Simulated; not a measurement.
Theory: DFT PBE, scalar-relativistic, plane waves, PAW. Settings: cutoff 420 eV, Γ-centred meshes spaced at most about 0.3 Å⁻¹, and about 0.25 Å⁻¹ or finer for metals (2π included), Gaussian smearing. No spin polarisation.

Energies over the elements count from the elements' standard structures at the same level (N₂ as a molecule), with no fitted energy shifts.

These are static total energies at zero pressure. Only the structures computed here compete, so a lower one can exist.

A search for ZrNb3N gave 4 distinct relaxed structures. Coordination counts Nb or Zr atoms around N (for each partner element, those within 1.25 times its shortest distance or 1.15 times the sum of covalent radii, where it is the nearest in units of that sum or under 1.3). Cells relaxed within their symmetry can be saddle points.

Q: Which structure of ZrNb3N came out lowest?

A: The one with the antiperovskite type, space group Pm-3m (No. 221), reached from: Mn3NiN type (Pm-3m). It has a = 4.349 Å, 16.5 Å³/atom, no gap on the mesh. Around Zr lie 12 Nb at 3.08 Å; Nb has 2 N at 2.17 Å, 4 Zr at 3.08 Å and 8 Nb at 3.08 Å; N is surrounded by 6 Nb at 2.17 Å. Its energy over the elements is −0.48 eV/atom. It lies below the elements, which doesn't yet make it stable against other compounds or structures. An observed structure of this formula, if there is one, may be missing.

```
Zr Nb N
1.0
     4.34949    0.00000    0.00000
     0.00000    4.34949    0.00000
     0.00000    0.00000    4.34949
Zr Nb N
1 3 1
Direct
  0.50000 0.50000 0.50000
  0.00000 0.50000 0.00000
  0.00000 0.00000 0.50000
  0.50000 0.00000 0.00000
  0.00000 0.00000 0.00000
```

Q: How much higher is the Pmmm structure with 16.7 Å³/atom and coordination N 6 (reached from: a relaxed cell, shaken at random and relaxed again)?

A: 119 meV/atom. It has no gap on its mesh.

Q: How much higher is the P-6m2 structure with 19.3 Å³/atom and coordination N 3 (reached from: random cell)?

A: 0.93 eV/atom. It has no gap on its mesh.

Some types were kept out of the candidates beforehand, so the set may lack a known form.
